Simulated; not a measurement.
Consider a crystal of Al₅P₂ in space group C2/c (No. 15), with Al on 8f, 8f and 4e; P on 8f. The guess for Al₅P₂ was proposed by analogy with related compounds.

Method: DFT PBE, scalar-relativistic, plane waves, PAW. Cutoff 420 eV, Γ-centred mesh, Gaussian smearing, no spin polarisation.

Formation energies are uncorrected and refer to the elements' standard structures at the same level. The references include black phosphorus.

Q: Which cell and coordinates does it relax to?

A:

Space group C2/c (No. 15). a = 15.292 Å, b = 5.607 Å, c = 5.773 Å, α = 90.00°, β = 100.12°, γ = 90.00°
```tsv
atom	site	symmetry	x	y	z
Al	8f	1	0.2908	0.8573	0.7027
Al	8f	1	0.3865	0.4320	0.8994
Al	4e	2	0.0000	0.6827	0.2500
P	8f	1	0.3961	0.1466	0.5769
```

Around Al on a site of symmetry 1 lie 2 P at 2.46–2.48 Å, 2 Al at 2.70–2.73 Å, 2 Al at 2.92–2.96 Å and 5 Al at 3.15–3.30 Å; Al on a second site of symmetry 1 has 2 P at 2.48–2.57 Å and 7 Al at 2.70–2.99 Å; Al on a site of symmetry 2 is surrounded by 2 P at 2.52 Å, 2 P at 2.68 Å, 2 Al at 2.80 Å, 2 Al at 2.99 Å and 2 Al at 3.17 Å; around P lie 6 Al at 2.46–2.68 Å. Another local minimum with the same sites may exist.

Q: And its energy and gap?

A: The formation energy is −0.04 eV/atom. The gap on the 6×6×6 mesh of the 14-atom cell is 0 eV (a metal).

The last run used Gaussian smearing of 0.10 eV. The reference form of P is held partly by dispersion forces, which this level lacks. A structure relaxed within its symmetry needn't be a true minimum. Another cell of the same search, in P-4m2, lies 116 meV/atom lower, so this cell isn't the stable form at this level.

Time and hardware: 3 of the runs behind this (PBE cell relaxation; inputs of 7 to 14 atoms) took 35 s to 2.9 min of wall time each, on one thread of Intel Xeon 6975P-C (Granite Rapids). Launch command: `dft run input.yaml --threads 1 --pin off --max-ram 2560MiB --backend cpu --events-out ev --progress --plain --runs-dir out`. The hosts were shared with other jobs. The program was a development build.
